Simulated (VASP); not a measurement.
# AgCl: self-consistent run

AgCl, I4mm (no. 107), 2 atoms in the cell. PBEsol; PAW potentials Ag, Cl (PBE set).

The cell is changed on purpose: last atom moved by 0.05 Å along z, cell strained by -1.0% along z.

What the run is for: stress.

## Input

INCAR:
```
SYSTEM = AgCl
ADDGRID = .FALSE. ; ALGO = Normal
EDIFF = 1E-8 ; EFERMI = MIDGAP
ENCUT = 690 ; GGA = PS
GGA_COMPAT = .FALSE. ; ISIF = 2
ISMEAR = 0 ; LASPH = .TRUE.
LCHARG = .FALSE. ; LREAL = .FALSE.
LWAVE = .FALSE. ; NBANDS = 29
NELM = 120 ; PREC = Accurate
SIGMA = 0.03
```

KPOINTS:
```
Automatic mesh
0
Gamma
  14 14 14
  0 0 0
```

POSCAR:
```
AgCl
1.0
    0.0000000000      2.7350000000      2.7076500000
    2.7350000000      0.0000000000      2.7076500000
    2.7350000000      2.7350000000      0.0000000000
Ag Cl
1 1
Direct
    0.0000000000      0.0000000000      0.0000000000
    0.5091407700      0.5091407700      0.4908592300
```

Commands:
```
cat potpaw_PBE.64/Ag/POTCAR potpaw_PBE.64/Cl/POTCAR > POTCAR
mpirun -np 1 vasp_std > vasp.out
```

## Result

- Pressure (GPa): -0.09
- Gap on the mesh (eV): 0.694
- Fermi level (eV): 4.763

Levels at the zone centre (eV from the valence top there):

| 1 | 2 | 3 |
|---|---|---|
| -0.072 | 0.000 | 3.130 |

The largest force is 0.076 eV/A.

VASP 6.6.1 took 476 s on 1 core (AMD EPYC 7R43 (Zen 3)), a shared host.
